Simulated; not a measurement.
**YP: reading a single point**

```xyz
2
Lattice="0.0000 2.8613 2.8613 2.8613 0.0000 2.8613 2.8613 2.8613 0.0000" Properties=species:S:1:pos:R:3 pbc="T T T"
Y     0.0000    0.0000    0.0000
P     2.8613    2.8613    2.8613
```

The numbers come from plane-wave PAW DFT: PBE, no spin polarisation, 420 eV, 10×10×10 Γ-centred k points, gaussian occupations (width 0.0459 eV). Nothing was relaxed.

**Question.** Is there a gap?

**Answer.** It is a metal, with about 0.15 states/eV a cell as the mean within 0.25 eV of the Fermi level, mostly P p (57 %) and Y d (41 %).

**Question.** What do density and ELF say about some of the short contacts?

**Answer.** Y–P at 2.86 Å: least valence density 0.24 e/Å³ and ELF 0.23 there. Both are smooth PAW fields, read partly inside the augmentation spheres.

**Question.** How is the charge shared?

**Answer.** Bader charges in e: Y +1.78, P -1.78. In the mean Y gives up most and P takes most.

**Question.** Are the atoms at rest?

**Answer.** The forces vanish by the symmetry of the sites.

**Question.** What does the stress say?

**Answer.** The pressure is -2.2 GPa (compression positive), so with the atoms held at these fractions the cell would first shrink.

Origin: a known structure type with other elements, at an estimated volume, so it need not be a known compound.

Timing: the run behind this (2 atoms in its input) took 9.2 s of wall time on one thread (processor not recorded). The program was a development build.
